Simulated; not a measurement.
The system is Sc2C.

```xyz
3
Lattice="0.0000 2.8209 2.8209 2.8209 0.0000 2.8209 2.8209 2.8209 0.0000" Properties=species:S:1:pos:R:3 pbc="T T T"
Sc    4.2314    4.2314    4.2314
Sc    1.4105    1.4105    1.4105
C     0.0000    0.0000    0.0000
```

The cell was built by a generator and needn't be a form met in nature.

```yaml
Program: an electronic-structure code
Task: relaxation of cell and atoms
Functional: PBEsol
Dispersion: D3(BJ)
Potentials_or_basis: built-in PAW
Cutoff: "420 eV (not typed: the program's choice for these potentials)"
k_mesh: 8 × 8 × 8
Occupations: fermi-dirac, width 0.05 eV
Spin: no spin polarisation
```

At the start: volume 14.97 Å³/atom.

Question: How do energy, volume and symmetry change on relaxing?

Answer: It ends after 7 steps and the volume is 13.98 Å³/atom (-6.6 %); space group Fm-3m (No. 225, to 0.05 Å).

The path:
| step | energy change (eV) | largest force (eV/Å) | volume (Å³) |
| --- | --- | --- | --- |
| 1 | 0.0000 | 0.0000 | 44.90 |
| 2 | -0.0720 | 0.0000 | 40.97 |
| 3 | -0.0811 | 0.0000 | 42.05 |
| 4 | -0.0813 | 0.0000 | 41.95 |
| 5 | -0.0795 | 0.0000 | 41.95 |
| 6 | -0.0795 | 0.0000 | 41.93 |
| 7 | -0.0795 | 0.0000 | 41.93 |

Final structure:
```
Sc C
1.0
     0.00000    2.75739    2.75739
     2.75739    0.00000    2.75739
     2.75739    2.75739    0.00000
Sc C
2 1
Direct
  0.75000 0.75000 0.75000
  0.25000 0.25000 0.25000
  0.00000 0.00000 0.00000
```

Caveat: the plane-wave basis is chosen anew once the cell has moved, so the energies of steps on either side of that aren't comparable; pairwise dispersion overbinds metals, which lowers pressure and volume; the PAW data sets come from PBE, with cores solved anew for the run's functional, which leaves a small shift of forces and pressure.

Cost: the PBEsol+D3(BJ) cell relaxation behind this (3 atoms in its input) took 5 s (wall time) on 2 threads of Arm Neoverse V2, with a peak memory of 0.32 GiB. Command: `dft run input.yaml --threads 2 --pin off --max-ram 5632MiB --backend cpu --events-out ev --progress --plain --runs-dir out`. The host was shared with other jobs. The program was a development build.
